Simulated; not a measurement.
TlS: equation of state with PBE

TlS:

```
Tl S
1.0
     0.00000    3.01186    3.01186
     3.01186    0.00000    3.01186
     3.01186    3.01186    0.00000
Tl S
1 1
Cartesian
  0.0000 0.0000 0.0000
  3.0119 3.0119 3.0119
```

The cell was built by a generator and needn't be a form met in nature.

```yaml
Program: an electronic-structure code
Task: equation of state
Functional: PBE
Potentials_or_basis: all-electron LAPW, scalar-relativistic
Basis_error_allowed: 0.0005 eV/atom
k_mesh: 8 × 8 × 8
Occupations: fermi-dirac, width 0.05 eV
Spin: no spin polarisation
```

```
Equilibrium volume : 25.14 Å³/atom (rough: see the caveat)
Bulk modulus       : 46 GPa (rough)
```

Energy against volume, from the lowest point:
```
volume (Å³/atom)  energy (meV/atom)
          25.682               0.00
          26.229               4.57
          26.775              11.72
          27.322              21.11
          27.868              32.46
          28.414              45.48
          28.961              59.95
```

All runs of the series together: 28 s on 1 thread of Intel(R) Xeon(R) 6975P-C (Granite Rapids), with other jobs on the host.

Caveat: the minimum lies near or beyond the end of the volumes run. The run has no spin-orbit coupling, so splittings on Tl are missing.
